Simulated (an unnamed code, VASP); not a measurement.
## AlN (AlN (10-10), 8 units) in two plane-wave programs

Wanted: the spread between two codes on one cell, functional and k mesh. Of the first pair: The cell is taken from a series of runs on this material, whose earlier steps may have relaxed, scaled, displaced or heated it; both programs get it as it stands.

Program: the unnamed code. Level of theory: plane waves, with VASP 6.6.1 beside it; PBE. Results are calculated unless marked as measured.

## 1. Set-up

The cell holds 32 atoms: 16 Al and 16 N. Its edges and angles: a = 3.110 Å, b = 4.980 Å, c = 37.751 Å, α = 90.0°, β = 90.0°, γ = 90.0°. It derives from AlN (wurtzite AlN). Vacuum lies along c.

As a file:

```
Al N
1.0
     3.11000    0.00000    0.00000
     0.00000    4.98000    0.00000
     0.00000    0.00000   37.75115
Al N
16 16
Direct
  0.00000 0.02551 0.24239
  0.50000 0.49313 0.25744
  0.50000 0.00166 0.30873
  0.00000 0.49679 0.33140
  0.00000 0.99939 0.37997
  0.50000 0.49851 0.40382
  0.50000 0.99889 0.45192
  0.00000 0.49877 0.47598
  0.00000 0.99877 0.52402
  0.50000 0.49889 0.54808
  0.50000 0.99851 0.59618
  0.00000 0.49939 0.62003
  0.00000 0.99679 0.66860
  0.50000 0.50166 0.69127
  0.50000 0.99313 0.74256
  0.00000 0.52551 0.75761
  0.00000 0.37830 0.23640
  0.50000 0.87580 0.25966
  0.50000 0.38195 0.30758
  0.00000 0.88084 0.33195
  0.00000 0.38170 0.37966
  0.50000 0.88152 0.40402
  0.50000 0.38164 0.45176
  0.00000 0.88161 0.47612
  0.00000 0.38161 0.52388
  0.50000 0.88164 0.54824
  0.50000 0.38152 0.59598
  0.00000 0.88170 0.62034
  0.00000 0.38084 0.66805
  0.50000 0.88195 0.69242
  0.50000 0.37580 0.74034
  0.00000 0.87830 0.76360
```

## 2. VASP: single point, PBE, pair 1

With cell and atoms fixed, the geometry can't cause a difference; cores, projectors, grids and the points listed under the comparison can.

Lines of VASP's logs that name or quote its potential files are left out.

File INCAR:

```
SYSTEM = AlN
PREC = Accurate
ENCUT = 520
EDIFF = 1E-06
NELM = 120
ISMEAR = 0
SIGMA = 0.01
LREAL = Auto
ALGO = Normal
GGA = PE
NBANDS = 88
LORBIT = 11
LWAVE = .FALSE.
LCHARG = .FALSE.
ISIF = 2
LDIPOL = .TRUE.
IDIPOL = 3
DIPOL = 0.5 0.5 0.5
LVHAR = .TRUE.
LASPH = .TRUE.
GGA_COMPAT = .FALSE.
EFERMI = MIDGAP
NELMDL = -8
KPAR = 4
```

File POSCAR:

```
AlN
1.0
    3.1100000000      0.0000000000      0.0000000000
    0.0000000000      4.9800000000      0.0000000000
    0.0000000000      0.0000000000     37.7511527090
Al N
16 16
Direct
    0.0000000000      0.0255130113      0.2423856484
    0.5000000000      0.4931345275      0.2574407462
    0.5000000000      0.0016597222      0.3087250906
    0.0000000000      0.4967930868      0.3314025358
    0.0000000000      0.9993861250      0.3799704457
    0.5000000000      0.4985092362      0.4038160413
    0.5000000000      0.9988892472      0.4519223876
    0.0000000000      0.4987675443      0.4759812348
    0.0000000000      0.9987675443      0.5240187643
    0.5000000000      0.4988892472      0.5480776114
    0.5000000000      0.9985092362      0.5961839578
    0.0000000000      0.4993861250      0.6200295534
    0.0000000000      0.9967930868      0.6685974634
    0.5000000000      0.5016597222      0.6912749084
    0.5000000000      0.9931345275      0.7425592528
    0.0000000000      0.5255130113      0.7576143507
    0.0000000000      0.3782997460      0.2363957132
    0.5000000000      0.8757960605      0.2596598418
    0.5000000000      0.3819497305      0.3075802045
    0.0000000000      0.8808410904      0.3319531236
    0.0000000000      0.3816954288      0.3796564628
    0.5000000000      0.8815153060      0.4040158476
    0.5000000000      0.3816404024      0.4517649830
    0.0000000000      0.8816097346      0.4761196628
    0.0000000000      0.3816097347      0.5238803362
    0.5000000000      0.8816404024      0.5482350160
    0.5000000000      0.3815153060      0.5959841514
    0.0000000000      0.8816954288      0.6203435363
    0.0000000000      0.3808410904      0.6680468754
    0.5000000000      0.8819497305      0.6924197945
    0.5000000000      0.3757960605      0.7403401572
    0.0000000000      0.8782997460      0.7636042859
```

File KPOINTS:

```
Automatic mesh
0
Gamma
8 6 1
0 0 0
```

The projector-augmented-wave data sets are Al and N (PBE family, release 64).

The run is started by

```sh
mpirun -np 4 vasp_std
```

Numbers of over 12 decimals in the logs are rounded to 6 here.

Output:

```text
[banner, memory and clock lines left out]
running    4 mpi-ranks, on    1 nodes
[...]
LDA part: xc-table for (Slater+PW92), standard interpolation
 POSCAR, INCAR and KPOINTS ok, starting setup
[...]
entering main loop
       N       E                     dE             d eps       ncg     rms          rms(c)
DAV:   1     0.812948772906E+03    0.81295E+03   -0.55466E+04  3584   0.123E+03
DAV:   2    -0.147353267403E+03   -0.96030E+03   -0.91375E+03  4696   0.277E+02
DAV:   3    -0.270664682566E+03   -0.12331E+03   -0.12199E+03  4376   0.101E+02
DAV:   4    -0.274995544082E+03   -0.43309E+01   -0.43154E+01  4312   0.223E+01
[...]
DAV:  29    -0.233971350433E+03   -0.61407E-05   -0.15539E-07  2808   0.144E-03    0.698E-04
DAV:  30    -0.233971353330E+03   -0.28971E-05   -0.80618E-08  2688   0.655E-04    0.417E-04
DAV:  31    -0.233971354289E+03   -0.95880E-06   -0.34565E-08  2672   0.529E-04
   1 F= -.23397135E+03 E0= -.23397135E+03  d E =0.000000E+00
```

OUTCAR, selected parts (step 2):

```text
  Total       10.1111025      7.4915319     -0.6161282      0.0000000      0.0000000      0.0000000
  in kB       27.7069772     20.5286915     -1.6883470      0.0000000      0.0000000      0.0000000
  external PRESSURE =      15.5157739 kB  Pullay stress =       0.0000000 kB

 POSITION                                       TOTAL-FORCE (eV/Angst)
 -----------------------------------------------------------------------------------
      0.00000      0.12705      9.15034         0.000000     -0.016482      0.017859
      1.55500      2.45581      9.71868         0.000000      0.009997     -0.001466
      1.55500      0.00827     11.65473         0.000000     -0.002860      0.001511
      0.00000      2.47403     12.51083         0.000000      0.001040      0.001559
      0.00000      4.97694     14.34432         0.000000     -0.000049     -0.004140
      1.55500      2.48258     15.24452         0.000000      0.002681     -0.005687
      1.55500      4.97447     17.06059         0.000000      0.002280     -0.004062
      0.00000      2.48386     17.96884         0.000000      0.003306     -0.003352
      0.00000      4.97386     19.78231         0.000000      0.003306      0.003352
      1.55500      2.48447     20.69056         0.000000      0.002280      0.004062
      1.55500      4.97258     22.50663         0.000000      0.002681      0.005687
      0.00000      2.48694     23.40683         0.000000     -0.000049      0.004140
      0.00000      4.96403     25.24032         0.000000      0.001040     -0.001559
      1.55500      2.49827     26.09642         0.000000     -0.002860     -0.001511
[...]
-----------------------------------------------------------------------------------
    total drift:                                0.000000      0.011999      0.000354

  FREE ENERGIE OF THE ION-ELECTRON SYSTEM (eV)
  ---------------------------------------------------
  free  energy   TOTEN  =      -233.9713542886 eV

  energy  without entropy=     -233.9713542886  energy(sigma->0) =     -233.97135429

[... 3 further parts left out ...]
[key lines of the parts left out:]
E-fermi :   2.6636
```

## 3. The unnamed code: single point, PBE, pair 1

The unnamed code runs on its default PAW (the set named soft_2) files.

The same cell, functional and mesh now go to the unnamed code, which takes its cutoff from its data sets.

File input.yaml:

```yaml
crystal:
  lattice:
    - [3.11, 0.0, 0.0]
    - [0.0, 4.98, 0.0]
    - [0.0, 0.0, 37.751152709]
  atoms:
    - { symbol: Al, position: [0.0, 0.0255130276, 0.2423856484] }
    - { symbol: "N", position: [0.0, 0.3782997592, 0.2363957133] }
    - { symbol: Al, position: [0.5, 0.4931345387, 0.2574407462] }
    - { symbol: "N", position: [0.5, 0.8757960739, 0.2596598417] }
    - { symbol: Al, position: [0.5, 0.0016597303, 0.3087250912] }
    - { symbol: "N", position: [0.5, 0.3819497397, 0.3075802047] }
    - { symbol: Al, position: [0.0, 0.4967930952, 0.3314025363] }
    - { symbol: "N", position: [0.0, 0.880841098, 0.3319531242] }
    - { symbol: Al, position: [0.0, -0.0006138699, 0.3799704463] }
    - { symbol: "N", position: [0.0, 0.3816954339, 0.3796564635] }
    - { symbol: Al, position: [0.5, 0.4985092398, 0.4038160421] }
    - { symbol: "N", position: [0.5, 0.8815153101, 0.4040158483] }
    - { symbol: Al, position: [0.5, -0.0011107503, 0.4519223885] }
    - { symbol: "N", position: [0.5, 0.3816404048, 0.4517649837] }
    - { symbol: Al, position: [0.0, 0.4987675459, 0.4759812354] }
    - { symbol: "N", position: [0.0, 0.8816097359, 0.4761196636] }
    - { symbol: Al, position: [0.0, -0.0012324573, 0.5240187649] }
    - { symbol: "N", position: [0.0, 0.3816097334, 0.523880337] }
    - { symbol: Al, position: [0.5, 0.4988892448, 0.5480776123] }
    - { symbol: "N", position: [0.5, 0.8816404, 0.5482350167] }
    - { symbol: Al, position: [0.5, -0.0014907673, 0.5961839585] }
    - { symbol: "N", position: [0.5, 0.3815153019, 0.5959841521] }
    - { symbol: Al, position: [0.0, 0.4993861199, 0.6200295539] }
    - { symbol: "N", position: [0.0, 0.8816954237, 0.6203435369] }
    - { symbol: Al, position: [0.0, -0.0032069216, 0.6685974639] }
    - { symbol: "N", position: [0.0, 0.3808410829, 0.668046876] }
    - { symbol: Al, position: [0.5, 0.501659714, 0.691274909] }
    - { symbol: "N", position: [0.5, 0.8819497213, 0.6924197947] }
    - { symbol: Al, position: [0.5, -0.0068654837, 0.7425592528] }
    - { symbol: "N", position: [0.5, 0.3757960471, 0.7403401571] }
    - { symbol: Al, position: [0.0, 0.525512995, 0.7576143507] }
    - { symbol: "N", position: [0.0, 0.8782997329, 0.763604286] }
kpoints:
  mp_grid: { grid: [8, 6, 1] }
hamiltonian:
  xc: pbe
scf:
  occupations: { method: fixed }
  convergence: { dr2_threshold: 1.0e-09 }
efield:
  axis: 3
  dipole_correction: true
  ramp_position: 0.97
  ramp_width: 0.06
output:
  eigenvalues: true
  dos: { projected: true, e_range: [-7, 7] }
  write_potential: true
  write_density: true
  volumetric_format: npy
checkpoint:
  write: end8.run
  compress: false
  write_wavefunctions: false
```

The run is started by

```sh
dft run input.yaml --threads 4 --pin off --max-ram 16384MiB --backend cpu --events-out ev --progress --plain --runs-dir out
```

Output:

```text
Engine: dft, aarch64-unknown-linux-gnu
Pseudopotentials: kind: paw
Pseudopotential: Al, paw, valence charge 3, recommended cutoff 420 eV (normal), Al.paw
Pseudopotential: N, paw, valence charge 5, recommended cutoff 420 eV (normal), N.paw
Functional definition: PBE
  parameter kappa = 0.804
  parameter beta = 0.066725
  exchange = pbe_x(kappa = kappa, mu = beta*pi^2/3)
  correlation = pbe_c(beta = beta)
Crystal: 32 atoms, lattice volume = 584.682 Å³
Basis set: ecut = 420 eV, 11461 PW (Γ)
Bands: 96, of which v1, the nominal top of the filled ones, is band 64 counted from 1 (63 counted from 0)
Symmetry: 2 space group operations
k-points: 20 of 48 (time reversal used)
Non-local potential: Al, projectors of the file, l = 0: 2, l = 1: 2, l = 2: 1
Non-local potential: N, projectors of the file, l = 0: 2, l = 1: 2, l = 2: 1
PAW form: soft (Blöchl's): semilocal exchange-correlation on the pseudo side does not see the compensation charge
PAW one-centre angular grid: Al, 110 points (default); XC on 64 Gauss nodes
PAW one-centre angular grid: N, 110 points (default); XC on 64 Gauss nodes
Initial density: superposition of atomic densities (neutral atoms: chi_scale 0, normalization atom), corrected by the library's trained network
Initial wavefunctions: pseudopotential atomic-orbital guess
Functional: x = pbe(κ = 0.804, μ = 0.219515), c = pbe(β = 0.066725)
SCF iter   1: F=—  HF=-14783.795546 eV  |F-HF|=—  |Δ(HF+E_count)|=         —  Δρ=1.12e-3  dr2=1.77e-2  ethr=1.77e-3  p=-0.000 e·Å  D=-6.91e-10 V/Å  ΔV_dip=0.00 eV  dr2_dipole=1.04e-12  V_vac-E_F(+/−)=5.37/5.37 eV  ⟨swp⟩=6.5  Hψ=8107  notcnv=0  defer=600
efield: sawtooth ramp at fractional position 0.9700 (set: `efield.ramp_position`, or a place that a band, a saddle search or an elastic batch's reference lends), width 0.0600; the density the first Hamiltonian is built on has a dipole p = -0.000 e·Å; the dipole correction subtracts the counter field D = -6.91e-10 V/Å, which shifts the + side's vacuum level by +0.00 eV against the − side's; the planar-averaged density in the ramp window peaks in size at 5.0e-6 e/Å³
preconditioner: auto → Resta (q_TF=auto, 2.118 Å⁻¹)  ε∞=2.9  [insulator: Δε(μ)=2.747 eV  Ē_g=12.653 eV  n_scr=80 (ndim 8)  ℏωp=17.4 eV  f_vac=0.393  ε∞_Penn≈2.9  vacuum switching on, ρ_ref=1.2e-2 e/Å³]
SCF iter   2: F=—  HF=-14783.799726 eV  |F-HF|=—  |Δ(HF+E_count)|=   4.18e-3  Δρ=5.71e-4  dr2=2.26e-3  ethr=1.38e-5  p=-0.000 e·Å  D=-2.75e-7 V/Å  ΔV_dip=0.00 eV  dr2_dipole=3.53e-11  V_vac-E_F(+/−)=5.53/5.53 eV  ⟨swp⟩=3.4  Hψ=3943  notcnv=0  defer=600
density mixer auto → msr1: gapped (density of states about μ 0.01 of a free-electron gas's, 80 screened modes)
SCF iter   3: F=—  HF=-14783.801050 eV  |F-HF|=—  |Δ(HF+E_count)|=   1.32e-3  Δρ=2.20e-4  dr2=3.70e-4  ethr=1.76e-6  p=0.000 e·Å  D=1.26e-6 V/Å  ΔV_dip=-0.00 eV  dr2_dipole=3.47e-11  V_vac-E_F(+/−)=5.62/5.62 eV  ⟨swp⟩=2.8  Hψ=2574  notcnv=0  defer=600
SCF iter   4: F=—  HF=-14783.801291 eV  |F-HF|=—  |Δ(HF+E_count)|=   2.41e-4  Δρ=9.26e-5  dr2=5.36e-5  ethr=2.89e-7  p=0.000 e·Å  D=1.32e-7 V/Å  ΔV_dip=-0.00 eV  dr2_dipole=3.58e-13  V_vac-E_F(+/−)=5.66/5.66 eV  ⟨swp⟩=2.8  Hψ=2692  notcnv=0  defer=600
SCF iter   5: F=—  HF=-14783.801289 eV  |F-HF|=—  |Δ(HF+E_count)|=   1.76e-6  Δρ=2.85e-5  dr2=4.96e-6  ethr=4.19e-8  p=-0.000 e·Å  D=-1.96e-7 V/Å  ΔV_dip=0.00 eV  dr2_dipole=1.29e-12  V_vac-E_F(+/−)=5.67/5.67 eV  ⟨swp⟩=2.0  Hψ=2680  notcnv=0  defer=600
SCF iter   6: F=—  HF=-14783.801571 eV  |F-HF|=—  |Δ(HF+E_count)|=   2.82e-4  Δρ=1.30e-5  dr2=1.02e-6  ethr=3.88e-9  p=0.000 e·Å  D=5.16e-9 V/Å  ΔV_dip=-0.00 eV  dr2_dipole=1.03e-13  V_vac-E_F(+/−)=5.67/5.67 eV  ⟨swp⟩=2.4  Hψ=3422  notcnv=0  defer=600
SCF iter   7: F=—  HF=-14783.801572 eV  |F-HF|=—  |Δ(HF+E_count)|=   8.09e-7  Δρ=3.19e-6  dr2=8.16e-8  ethr=7.94e-10  p=0.000 e·Å  D=4.47e-9 V/Å  ΔV_dip=-0.00 eV  dr2_dipole=2.07e-14  V_vac-E_F(+/−)=5.67/5.67 eV  ⟨swp⟩=2.1  Hψ=2502  notcnv=0  defer=600
SCF iter   8: F=—  HF=-14783.801572 eV  |F-HF|=—  |Δ(HF+E_count)|=   4.36e-8  Δρ=1.21e-6  dr2=8.42e-9  ethr=6.38e-11  p=0.000 e·Å  D=2.44e-8 V/Å  ΔV_dip=-0.00 eV  dr2_dipole=8.23e-14  V_vac-E_F(+/−)=5.67/5.67 eV  ⟨swp⟩=2.5  Hψ=2762  notcnv=0  defer=600
SCF iter   9: F=—  HF=-14783.801572 eV  |F-HF|=—  |Δ(HF+E_count)|=   6.66e-9  Δρ=5.69e-7  dr2=2.10e-9  ethr=6.58e-12  p=-0.000 e·Å  D=-2.81e-8 V/Å  ΔV_dip=0.00 eV  dr2_dipole=5.22e-14  V_vac-E_F(+/−)=5.67/5.67 eV  ⟨swp⟩=2.1  Hψ=2712  notcnv=0  defer=600
SCF iter  10: F=-14783.801572 eV  HF=-14783.801572 eV  |F-HF|=2.09e-10  |Δ(HF+E_count)|=  7.46e-10  Δρ=1.70e-7  dr2=1.87e-10  ethr=1.00e-12  p=0.000 e·Å  D=1.01e-9 V/Å  ΔV_dip=-0.00 eV  dr2_dipole=1.32e-18  V_vac-E_F(+/−)=5.67/5.67 eV  ⟨swp⟩=28.6  Hψ=16302  notcnv=0
SCF 1 converged in 10 iterations: F = -14783.801572 eV  dr2 = 1.87e-10
  greatest PAW one-centre occupation: 0.794 electrons in one spin orbital (limit 2), on the N atom at site 31 (counted from 0), in its partial waves of l = 0
WARN: The output density's exchange-correlation potential varies sharply where the density is thin. Do not read a vacuum level from v_tot or v_xc, or from such a field of the output density. On a cell that repeats whose density bears no net charge and no dipole along the vacuum's axis use v_es (v_loc + v_h of the components); under efield.dipole_correction with no amplitude use v_es + v_field, which holds any externa [...]
SCF converged after 10 iterations
Free energy (F): -14783.801572 eV
Harris-Foulkes:  -14783.801572 eV  (|F-HF|=2.09e-10)
Internal energy: -14783.801572 eV  (E = F + TS)
E sigma→0 (E₀):  -14783.801572 eV
Fermi energy:    1.845286 eV
Dipole field:    D = 0.000000 V/Å  (p = 0.000000 e·Å, saw-weighted, corrected)
Work function:   Φ+ = 5.6687 eV   Φ− = 5.6686 eV
Levels:          The Fermi level and band energies are counted from a zero that moves with the ramp; work functions are not
--- Per-component energies (eV) ---
  E_band       = -461.048073
  E_kinetic    = 2540.602825
  E_local      = -113138.246268  (includes V_loc(G=0)·N_el)
  E_nonlocal   = 887.797861
  E_hartree    = 55671.022788
  E_xc         = -1625.421884
  E_vxc        = -1721.894086  (∫ρ·V_xc dr)
  E_paw        = -9521.765973  (= ΣΔE_a)
  E_vpaw       = -371.358463  (= ΣTr[D̂ρ^β])
  E_aug_tail   = 0.001549  (compensation charges beyond the density's cutoff)
  E_efield     = 0.000000  (sawtooth field / dipole correction)
  E_vefield    = 0.000000  (∫n·V_field dr)
  E_ewald      = 50402.207530
  E_smearing   = -0.000000  (= −TS)
  E_closure    = -0.000000  (closes the sum)
  Σ components = -14783.801572   (vs F -14783.801572, Δ=0.00e0)
--- Band table (eV; the first three rows and the last of 20) ---
  k-point 0: bands = [... 60 lower, 1.5735, 1.5735, 1.7146, 1.7181, 4.6234, 4.6473, 5.9876, 6.6302, ... 28 higher]
  k-point 1: bands = [... 60 lower, 1.5327, 1.5330, 1.6574, 1.6647, 4.8736, 4.8816, 6.3812, 6.8414, ... 28 higher]
  k-point 2: bands = [... 60 lower, 1.4452, 1.4461, 1.6463, 1.6525, 5.1674, 5.1684, 6.5586, 6.7407, ... 28 higher]
  k-point 19: bands = [... 60 lower, 0.7275, 0.7275, 1.8433, 1.8433, 5.8438, 5.8438, 6.9162, 6.9162, ... 28 higher]
```

Elapsed: 67 s, on 4 threads of Arm Neoverse V1, shared host; peak memory 2.1 GiB.

In the SCF lines HF is the Harris–Foulkes energy and dr2 the Hartree energy of the density residual, in eV; the loop may stop once dr2 is under the threshold and the program's other checks hold. Hψ counts applications of the Hamiltonian.

## 4. Side by side

Known differences besides the potentials themselves: fixed occupations in the unnamed code, narrow Gaussian smearing in VASP; the cutoff is 420 eV in the unnamed code and 520 eV in VASP (PREC = Accurate, projectors in real space). Total energies have different zeros and are not compared.

Compared:

| quantity | unnamed code | VASP | difference |
| --- | --- | --- | --- |
| gap on the k mesh (eV) | 2.778 | 2.772 | +0.007 |

A gap on the mesh is an upper bound, since the band edges may lie between its points. Where the cell holds vacuum, a pressure given here is an average over it and none of the material.

[end of part 1 of 2]

[Lines on the potential files, build, host, timing and source positions are cut from VASP's logs without a mark.]

[Logs are printed without paths, hosts, clocks, repeated set-up lines and the standing remarks that a program may print on its own settings, such as how far it seeks lower states.]

[Hosts, paths, dates, database ids (printed as entryN), source tags and the programs' standing remarks are cut or masked in the printed files.]

[VASP runs that did not converge can be left out without a line of their own.]
